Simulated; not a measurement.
System: LaN (rock salt type), 2 atoms in the cell.

```
La N
1.0
     0.00000    2.66000    2.66000
     2.66000    0.00000    2.66000
     2.66000    2.66000    0.00000
La N
1 1
Direct
  0.00000 0.00000 0.00000
  0.50000 0.50000 0.50000
```

Method: development build, r²SCAN, plane waves, PAW datasets (generated hard set).

Cutoff 700 eV; k-mesh 6×6×6 Γ-centred; Fermi–Dirac smearing of 0.02 eV; no spin polarisation; no spin–orbit coupling.

**Question.** How large is the gap on this mesh, is it direct, and where do the band edges lie (fractions of the reciprocal vectors of this cell)?

**Answer.** 0.25 eV, direct at (0.000, -0.500, -0.500).

**Question.** List the levels near the gap at (0.000, 0.000, 0.000), (0.000, 0.000, -0.500), (0.000, 0.167, 0.167), (0.000, 0.333, -0.333), (0.000, -0.500, -0.500), in eV from the top of the valence band (v1 is the highest filled band, c1 the lowest empty one).

**Answer.** 
| k | v4 | v3 | v2 | v1 | c1 | c2 | c3 |
| --- | --- | --- | --- | --- | --- | --- | --- |
| (0.000, 0.000, 0.000) | -12.66 | -0.44 | -0.44 | -0.44 | 3.06 | 3.06 | 3.06 |
| (0.000, 0.000, -0.500) | -10.76 | -3.03 | -2.10 | -2.10 | 3.72 | 3.99 | 3.99 |
| (0.000, 0.167, 0.167) | -11.94 | -1.81 | -0.53 | -0.53 | 1.84 | 3.79 | 3.79 |
| (0.000, 0.333, -0.333) | -11.66 | -1.92 | -1.45 | -0.47 | 2.81 | 3.69 | 3.95 |
| (0.000, -0.500, -0.500) | -12.85 | -0.17 | -0.17 | 0.00 | 0.25 | 4.11 | 4.20 |

A gap read on the mesh is an upper bound of this method's gap, since the mesh can miss a band edge. Spin–orbit coupling is left out; with heavy elements it can shift the gap and split levels by tenths of an eV. Potentials made with PBE were used with another functional. Semilocal functionals give gaps that mostly lie well below measured ones.
